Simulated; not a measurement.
Could Si2SnGe exist in this structure?

Plane-wave DFT with scalar-relativistic PAW potentials. The crystal relaxes under LDA to R3m with a = 4.049 Å, c = 19.904 Å, 23.55 Å³/atom. No spin polarisation. The structure is a made-up candidate, not known to be the stable one.

```cif
data_structure
_symmetry_space_group_name_H-M 'R3m:H'
_symmetry_Int_Tables_number 160
_cell_length_a 4.0487
_cell_length_b 4.0487
_cell_length_c 19.9036
_cell_angle_alpha 90.000
_cell_angle_beta 90.000
_cell_angle_gamma 120.000
_cell_volume 282.55
loop_
_atom_site_label
_atom_site_type_symbol
_atom_site_symmetry_multiplicity
_atom_site_Wyckoff_symbol
_atom_site_fract_x
_atom_site_fract_y
_atom_site_fract_z
_atom_site_occupancy
Si1 Si 3 a 0.66667 0.33333 0.32811 1
Si2 Si 3 a 0.33333 0.66667 0.17136 1
Sn1 Sn 3 a 0.33333 0.66667 0.04206 1
Ge1 Ge 3 a 0.66667 0.33333 0.20846 1
```

Question: Test it against the elements, against displacements at the zone centre and against strain.

Answer:
- Energy over the elements: 0.123 eV/atom (LDA, standard states in the same functional, gases uncorrected)
- Optical modes at Γ: all 9 real, 61 to 383 cm⁻¹ (LDA, no gap at this level, so no LO-TO term)
- Least eigenvalue of the elastic tensor: 32 GPa (LDA, smearing 0.15 eV on a cell relaxed with it; where the run has no gap this value hangs on mesh and smearing)

It fails: it lies above its elements. It is a local minimum against these distortions, so it could at most be metastable.

Cost: 3 runs of about 22 core-minutes in all, on AMD EPYC 9R45 (Zen 5) (shared hosts).